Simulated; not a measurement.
Computed with DFT PBE, scalar-relativistic, plane waves, PAW. All cells share a 420 eV cutoff and Γ-centred k meshes spaced at most about 0.3 Å⁻¹ (about 0.25 or finer for metals, 2π included). No spin polarisation.

Each guess is relaxed in cell and atoms at zero pressure, on a coarse mesh first where it starts far from rest and then on a converged one. The steps can't lower the symmetry of the start, but it can rise. Energies are static (0 K, no zero-point motion).

Two unrelaxed guesses for ScSi2O3:

A.

Space group P6_3/mmc (No. 194). a = 4.682 Å, b = 4.682 Å, c = 7.806 Å, α = 90.00°, β = 90.00°, γ = 120.00°
| atom | site | symmetry | x | y | z |
| --- | --- | --- | --- | --- | --- |
| Sc | 2a | -3m. | 0.0000 | 0.0000 | 0.0000 |
| Si | 4f | 3m. | 0.6667 | 0.3333 | 0.9351 |
| O | 6h | mm2 | 0.1720 | 0.3439 | 0.7500 |

B.

Space group I4/mmm (No. 139). a = 4.609 Å, b = 4.609 Å, c = 5.427 Å, α = 90.00°, β = 90.00°, γ = 90.00°
```csv
atom,site,symmetry,x,y,z
Sc,2a,4/mmm,0.0000,0.0000,0.0000
Si,4d,-4m2,0.0000,0.5000,0.2500
O,4c,mmm.,0.0000,0.5000,0.0000
O,2b,4/mmm,0.0000,0.0000,0.5000
```

Problem. Where do they end, and which end is lower?

Solution. A ends lower, by 1.03 eV/atom. A: P6_3/mmc at 12.3 Å³/atom → P6_3/mmc at 12.7 Å³/atom; B: I4/mmm at 9.6 Å³/atom → I4/mmm at 12.1 Å³/atom. Counting O atoms around Sc and Si (those within 1.25 times the shortest such distance or 1.15 times the sum of covalent radii), the end of A has Sc 6, Si 3 and the end of B has Sc 4, Si 2. The end of A holds Si–Si pairs (shortest 2.34 Å); in the end of B the shortest Si–Si distance is 3.03 Å. End of A. Conventional cell: a = 5.113 Å, c = 6.746 Å. Sc has 6 O at 2.29 Å and 6 Si at 3.00 Å; around Si lie 3 O at 1.83 Å, 1 Si at 2.34 Å and 3 Sc at 3.00 Å; around O lie 2 Si at 1.83 Å and 2 Sc at 2.29 Å. End of B. Conventional cell: a = 4.280 Å, c = 7.913 Å. Around Sc lie 4 O at 2.14 Å and 8 Si at 2.91 Å; Si has 2 O at 1.98 Å, 4 O at 2.91 Å and 4 Sc at 2.91 Å; O on a site of symmetry mmm has 2 Si at 1.98 Å, 2 O at 2.14 Å and 2 Sc at 2.14 Å; 1 more site not described.

Ends held by symmetry can be saddle points. Neither end is the lowest form computed: that has space group R-3m (No. 166) and lies 194 meV/atom below the better end. In I4/mmm an odd number of electrons in the primitive cell allows no gap without spin; a larger cell or a magnetic state could open one. A magnetic state wasn't ruled out in cells without spin, among them I4/mmm. Some candidate types were left out of the draw beforehand, so a known form may be missing.
